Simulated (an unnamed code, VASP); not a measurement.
# BP in two plane-wave programs, part 2 of 2

One calculation is typed for both programs; each brings its own data sets. How far apart do they land? The cell is taken from a series of runs on this material, whose earlier steps may have relaxed, scaled, displaced or heated it; both programs get it as it stands.

VASP 6.6.1 and the unnamed code.

So far. Step 2 (VASP: single point, HSE06): The run ends at a pressure of -5.01 GPa.

**3. The unnamed code: single point, HSE06**

Level of this step: the unnamed code beside VASP: Kohn-Sham DFT, plane waves, HSE06 (unnamed code).

The unnamed code runs on its PAW soft_1 files.

The same cell, functional, mesh and smearing now go to the unnamed code.

Input file input.yaml:

```yaml
crystal:
  lattice:
    - [3.26001588, 0.0, 0.0]
    - [0.0, 3.26001588, 0.0]
    - [0.0, 0.0, 4.4775640734]
  atoms:
    - { symbol: P, position: [0.5, 0.0, 0.75] }
    - { symbol: P, position: [0.0, 0.5, 0.25] }
    - { symbol: B, position: [0.0, 0.0, 0.0] }
    - { symbol: B, position: [0.5, 0.5, 0.5] }
kpoints:
  mp_grid: { grid: [6, 6, 4] }
scf:
  occupations: { method: fermi_dirac, width: 0.02 }
hamiltonian:
  xc: hse06
  pseudopotentials: { kind: paw, paw: { folder: soft_1 } }
basis:
  ecutwfc: 600
output:
  forces: true
  stress: true
```

Command:

```console
> dft run input.yaml --threads 8 --pin off --max-ram 18432MiB --backend cpu --events-out ev --progress --plain --runs-dir out
```

Numbers of over 12 decimals in the logs are rounded to 6 here.

The program printed:

```text
Warning: output.stress: scf.convergence.dr2_threshold = 1e-7 eV (the SCF's general default) is looser than the 4e-10 eV advised for a printed stress (1e-10 eV for each atom of the cell: 4). What an SCF threshold leaves in a stress goes as its square root, and in the free energy as the threshold itself, and one threshold admits the most on a small cell: [figures from the program's tests cut] Set scf.convergence.dr2_threshold to 4e-10 eV or tighter. The threshold is an SCF's pass mark: one that does not reach it within its budget of iterations ends unconverged, or closes short of it on a stop that the run arms, and scf.convergence.dr2_threshold's page says what that costs each kind of run
Warning: output.stress: scf.exx.energy_threshold = 1e-6 eV is looser than the 4e-8 eV advised for a stress under a hybrid functional (1e-8 eV for each atom of the cell: 4). Every SCF of the exchange loop can meet its threshold on dr2 while the loop round them stops early: no threshold on dr2 bounds what that leaves in the stress. Set scf.exx.energy_threshold to 4e-8 eV or tighter. The threshold is the loop's pass mark: a loop that does not reach it within its budget of cycles ends unconverged, and scf.exx.energy_threshold's page has the law
Engine: dft, aarch64-unknown-linux-gnu
Pseudopotentials: kind: paw
Pseudopotential: P, paw, valence charge 5, recommended cutoff 420 eV (normal), soft_1/P.paw
Pseudopotential: B, paw, valence charge 3, recommended cutoff 420 eV (normal), soft_1/B.paw
Functional definition: HSE06
  parameter a = 0.25
  parameter omega = 0.11/bohr
  exchange = pbe_x - a*pbe_x_sr(omega) + a*exact_x_sr(omega)
  correlation = pbe_c
Crystal: 4 atoms, lattice volume = 47.586 Å³
Basis set: ecut = 600 eV, 1593 PW (Γ), exchange–correlation on 54×54×72 points (8 copies of the dense FFT grid, shifted against one another)
Bands: 12, of which v1, the nominal top of the filled ones, is band 8 counted from 1 (7 counted from 0)
Symmetry: 16 space group operations
Space group: I-4m2 (ITA 119), of the structure as read, at distance tolerance 3.6e-5 Å
k-points: 30 of 144 (time reversal used)
Non-local potential: P, projectors of the file, l = 0: 2, l = 1: 2, l = 2: 1
Non-local potential: B, projectors of the file, l = 0: 2, l = 1: 2, l = 2: 1
PAW form: soft (Blöchl's): semilocal exchange-correlation on the pseudo side does not see the compensation charge
PAW frozen core: P, regenerated for the run's functional, and the local potential with it (the file was generated under x = pbe(κ = 0.804, μ = 0.219515), c = pbe(β = 0.066725))
PAW frozen core: B, regenerated for the run's functional, and the local potential with it (the file was generated under x = pbe(κ = 0.804, μ = 0.219515), c = pbe(β = 0.066725))
PAW one-centre angular grid: P, 110 points (default); XC on 64 Gauss nodes
PAW one-centre angular grid: B, 110 points (default); XC on 64 Gauss nodes
Initial density: superposition of atomic densities (chi_scale 0.1, normalization cell, long waves kept (reshape's long-wave potential 0.00 eV rms))
Initial wavefunctions: pseudopotential atomic-orbital guess
Functional: x = pbe(κ = 0.804, μ = 0.219515), c = pbe(β = 0.066725), warm-up for x = pbe(κ = 0.804, μ = 0.219515) + 0.25 (exact − pbe) at short range (hse, ω = 0.207870 Å⁻¹), c = pbe(β = 0.066725); HSE06 as pw.x's `hse` composes it (authors' and Libxc's form: `xc: wpbeh`)
SCF iter   1: F=—  HF=-1826.183448 eV  |F-HF|=—  |Δ(HF+E_count)|=         —  Δρ=8.94e-2  dr2=4.29e0  ethr=1.00e-1  ⟨swp⟩=4.7  Hψ=1355  notcnv=0
preconditioner: auto → none  [insulator: Δε(μ)=1.496 eV  Ē_g=10.942 eV  σ=0.020 eV  W_gap=1.00  n_scr=6 (ndim 8)  ℏωp=21.5 eV  f_vac=0.000  D(μ)=0.00/eV (n_scr^D=0)]
iter 2 solved again at ethr=1.84e-3 eV; its pass at ethr=2.68e-2 eV (dr2=2.94e-1 eV) is discarded
SCF iter   2: F=—  HF=-1824.937514 eV  |F-HF|=—  |Δ(HF+E_count)|=    1.25e0  Δρ=2.98e-2  dr2=3.19e-1  ethr=1.84e-3  ⟨swp⟩=3.1  Hψ=1696  notcnv=0  defer=12
SCF iter   3: F=—  HF=-1824.859577 eV  |F-HF|=—  |Δ(HF+E_count)|=   7.79e-2  Δρ=1.22e-2  dr2=4.16e-2  ethr=1.84e-3  ⟨swp⟩=2.3  Hψ=732  notcnv=0  defer=8
SCF iter   4: F=—  HF=-1824.856307 eV  |F-HF|=—  |Δ(HF+E_count)|=   3.27e-3  Δρ=1.72e-3  dr2=1.48e-3  ethr=2.60e-4  ⟨swp⟩=3.7  Hψ=865  notcnv=0  defer=15
SCF iter   5: F=-1824.856072 eV  HF=-1824.856077 eV  |F-HF|=4.70e-6  |Δ(HF+E_count)|=   2.31e-4  Δρ=1.92e-4  dr2=1.59e-5  ethr=9.23e-6  ⟨swp⟩=4.0  Hψ=1017  notcnv=0  defer=14
SCF 1 stopped early in 5 iterations: F = -1824.856072 eV  dr2 = 1.59e-5
  greatest PAW one-centre occupation: 0.764 electrons in one spin orbital (limit 2), on the P atom at site 1 (counted from 0), in its partial waves of l = 0
Initial density: handed on by an earlier stage of this run
Initial wavefunctions: those handed on with the density
Functional: x = pbe(κ = 0.804, μ = 0.219515) + 0.25 (exact − pbe) at short range (hse, ω = 0.207870 Å⁻¹), c = pbe(β = 0.066725); HSE06 as pw.x's `hse` composes it (authors' and Libxc's form: `xc: wpbeh`)
Exchange kernel: α = 0.2500, screened, ω = 0.2079 Å⁻¹, Wigner–Seitz truncation, v(0) = 1043.9866 eV·Å³, q-mesh 6×6×4, nearest image of the exchange supercell L = 17.91 Å, pair-density grid 18×18×24, without the augmentation charges, whose exchange is taken in its separable form by FFT convolution over the k-point mesh (sized by the pseudopotential files, 27×27×36 at the most), smooth part of the exact exchange by density-matrix convolution
Frozen-core exchange: fock
SCF iter   1: F=—  HF=-1826.219060 eV  |F-HF|=—  |Δ(HF+E_count)|=         —  Δρ=4.65e-3  dr2=6.19e-3  ethr=9.97e-7  ⟨swp⟩=8.4  Hψ=2154  notcnv=0
preconditioner: auto → none  [insulator: Δε(μ)=1.514 eV  Ē_g=12.320 eV  σ=0.020 eV  W_gap=1.00  n_scr=6 (ndim 8)  ℏωp=21.5 eV  f_vac=0.000  D(μ)=0.00/eV (n_scr^D=0)]
SCF iter   2: F=—  HF=-1826.216784 eV  |F-HF|=—  |Δ(HF+E_count)|=   2.28e-3  Δρ=1.82e-3  dr2=2.23e-3  ethr=9.97e-7  ⟨swp⟩=4.0  Hψ=1142  notcnv=0
SCF iter   3: F=—  HF=-1826.216245 eV  |F-HF|=—  |Δ(HF+E_count)|=   5.39e-4  Δρ=5.87e-4  dr2=5.83e-4  ethr=9.97e-7  ⟨swp⟩=4.1  Hψ=1127  notcnv=0
SCF iter   4: F=—  HF=-1826.221337 eV  |F-HF|=—  |Δ(HF+E_count)|=   5.09e-3  Δρ=5.75e-4  dr2=1.20e-4  ethr=9.97e-7  ⟨swp⟩=4.4  Hψ=1240  notcnv=0  defer=2
SCF iter   5: F=—  HF=-1826.221298 eV  |F-HF|=—  |Δ(HF+E_count)|=   3.89e-5  Δρ=1.55e-4  dr2=1.80e-5  ethr=7.22e-7  ⟨swp⟩=2.0  Hψ=603  notcnv=0
SCF iter   6: F=—  HF=-1826.221294 eV  |F-HF|=—  |Δ(HF+E_count)|=   4.06e-6  Δρ=8.29e-6  dr2=1.39e-5  ethr=8.47e-8  ⟨swp⟩=3.0  Hψ=779  notcnv=0
SCF iter   7: F=-1826.221417 eV  HF=-1826.221420 eV  |F-HF|=3.19e-6  |Δ(HF+E_count)|=   1.26e-4  Δρ=1.12e-4  dr2=5.05e-6  ethr=1.32e-10  ⟨swp⟩=6.3  Hψ=1795  notcnv=0  defer=3
SCF 2 stopped early in 7 iterations: F = -1826.221417 eV  dr2 = 5.05e-6
  greatest PAW one-centre occupation: 0.760 electrons in one spin orbital (limit 2), on the P atom at site 1 (counted from 0), in its partial waves of l = 0
hybrid outer 1: dexx = +5.958e-3 eV, tail = 1.32e-5 eV
Exchange kernel: α = 0.2500, screened, ω = 0.2079 Å⁻¹, Wigner–Seitz truncation, v(0) = 1043.9866 eV·Å³, q-mesh 6×6×4, nearest image of the exchange supercell L = 17.91 Å, pair-density grid 18×18×24, without the augmentation charges, whose exchange is taken in its separable form by FFT convolution over the k-point mesh (sized by the pseudopotential files, 27×27×36 at the most), smooth part of the exact exchange by density-matrix convolution
Frozen-core exchange: fock
SCF iter   1: F=—  HF=-1826.221369 eV  |F-HF|=—  |Δ(HF+E_count)|=         —  Δρ=4.58e-5  dr2=1.44e-6  ethr=4.12e-7  ⟨swp⟩=3.6  Hψ=813  notcnv=0
preconditioner: auto → none  [insulator: Δε(μ)=1.569 eV  Ē_g=12.336 eV  σ=0.020 eV  W_gap=1.00  n_scr=6 (ndim 8)  ℏωp=21.5 eV  f_vac=0.000  D(μ)=0.00/eV (n_scr^D=0)]
SCF iter   2: F=—  HF=-1826.221369 eV  |F-HF|=—  |Δ(HF+E_count)|=   4.46e-7  Δρ=4.00e-6  dr2=1.87e-8  ethr=7.37e-9  ⟨swp⟩=3.0  Hψ=785  notcnv=0
SCF iter   3: F=—  HF=-1826.221369 eV  |F-HF|=—  |Δ(HF+E_count)|=   9.53e-8  Δρ=5.17e-6  dr2=1.75e-8  ethr=2.46e-11  ⟨swp⟩=4.5  Hψ=1324  notcnv=0  defer=8
SCF iter   4: F=-1826.221369 eV  HF=-1826.221369 eV  |F-HF|=2.18e-11  |Δ(HF+E_count)|=   6.45e-9  Δρ=4.27e-7  dr2=3.65e-10  ethr=2.46e-11  ⟨swp⟩=3.7  Hψ=890  notcnv=0
SCF 3 converged in 4 iterations: F = -1826.221369 eV  dr2 = 3.65e-10
  Residual-converged pass: ⟨swp⟩=2.9  Hψ=681  notcnv=0  max |occ|·‖R‖ = 2.4e-6 eV (tolerance 2.4e-6 eV)  dr2=3.63e-10  dr2_onsite=2.84e-12  max |Δocc| = 1.2e-26
hybrid outer 2: dexx = +1.039e-7 eV, tail = 8.90e-10 eV, Δε = 8.04e-4 eV (about 1.49e-5 eV left of the loop's levels)
hybrid SCF converged: 2 outer / 11 inner (+5 warm-up), last move |dexx| = 1.04e-7 eV, tail = 8.90e-10 eV
Stability not checked: this state was not tested for a lower state beside it, because the functional holds exact exchange (a hybrid, or Hartree-Fock), whose exchange loop this test does not read (fock_operator; see scf.lower_state_search)
Free energy (F): -1826.221369 eV
Frozen-core exchange: fock
Harris-Foulkes:  -1826.221369 eV  (|F-HF|=2.18e-11)
Internal energy: -1826.221369 eV  (E = F + TS)
E sigma→0 (E₀):  -1826.221369 eV
Fermi energy:    9.558573 eV
--- Per-component energies (eV) ---
  E_band       = 24.029255
  E_kinetic    = 239.403592
  E_local      = -123.848672  (includes V_loc(G=0)·N_el)
  E_nonlocal   = 77.865189
  E_hartree    = 34.594894
  E_xc         = -173.145993
  E_vxc        = -163.581249  (∫ρ·V_xc dr)
  E_exx        = -27.319698  (= α·E_x^exact, valence–valence)
  E_paw        = -1286.004731  (= ΣΔE_a)
  E_vpaw       = -20.360023  (= ΣTr[D̂ρ^β])
  E_aug_tail   = 0.000000  (compensation charges beyond the density's cutoff)
  E_ewald      = -567.589533
  E_core_change = -0.176417  (= ΣΔE_core)
  E_smearing   = -0.000000  (= −TS)
  E_closure    = -0.000000  (closes the sum)
  Σ components = -1826.221369   (vs F -1826.221369, Δ=0.00e0)
--- Forces (eV/Å), atoms counted from 1 ---
  atom   1  P      0.00000000     0.00000000     0.00000000
  atom   2  P      0.00000000     0.00000000     0.00000000
  atom   3  B     -0.00000000    -0.00000000    -0.00000000
  atom   4  B     -0.00000000    -0.00000000     0.00000000
  max |Σ_I F_I| component: 2.78e-17 eV/Å
--- Stress (GPa, compression-positive) ---
       -7.155582       0.000000      -0.000000
        0.000000      -7.155582       0.000000
        0.000000      -0.000000       0.508827
  P = ⅓ Tr σ = -4.6008 GPa (-46.008 kbar)
--- Band table (eV; the first three rows and the last of 30) ---
  k-point 0: bands = ["-8.3310", "-2.8424", "-0.7009", "3.9216", "3.9216", "8.4868", "8.4868", "8.7810", "10.4644", "10.7357"]
  k-point 1: bands = ["-7.9099", "-4.6935", "1.5883", "4.3243", "4.3243", "7.2418", "7.2418", "7.4799", "10.3500", "11.9375"]
  k-point 2: bands = ["-6.6667", "-6.6667", "4.7260", "4.7260", "5.4956", "5.4956", "5.4956", "5.4956", "10.9621", "10.9621"]
  k-point 29: bands = ["-2.8204", "-2.8204", "-0.3903", "-0.3903", "2.5064", "2.5064", "2.6893", "2.6893", "15.2193", "15.2193"]
  guard bands above this table: 2 of the run's 12 bands. The solve was not asked for them (output.publish_guard_bands: true or output.eigenvalues: true publishes all)
```

Together with a second run for the bands (not shown), it took 4.7 min on 8 threads of Arm Neoverse N1, shared host.

The run ends at a pressure of -4.60 GPa.

**4. Comparison**

Known differences besides the potentials themselves: exact exchange at q = 0 is treated differently, which shows on coarse meshes; VASP keeps PBE cores, the unnamed code makes them for the functional; the cutoff is 600 eV in the unnamed code and 420 eV in VASP; VASP takes a coarser grid for exact exchange (PRECFOCK = Fast). Total energies have different zeros and are not compared.

Both answers:

```csv
quantity,unnamed code,VASP,difference
pressure (GPa),-4.60,-5.01,+0.41
gap on the k mesh (eV),1.569,1.563,+0.006
```

A gap on the mesh is an upper bound, since the band edges may lie between its points.

**5. What came out**

```yaml
difference_in_gap_on_the_k_mesh_single_point_hse06: 0.0058 eV
```

The difference in gap on the k mesh is 0.0058 eV (single point, HSE06), within the 0.08 eV picked in this series as the mark of a large difference. How closely two codes agree says nothing of how well the functional describes the real material.

[Lines on the potential files, build, host, timing and source positions are cut from VASP's logs without a mark.]

[Logs are printed without paths, hosts, clocks, repeated set-up lines and the standing remarks that a program may print on its own settings, such as how far it seeks lower states.]

[Hosts, paths, dates, database ids (printed as entryN), source tags and the programs' standing remarks are cut or masked in the printed files.]

[VASP runs that did not converge can be left out without a line of their own.]
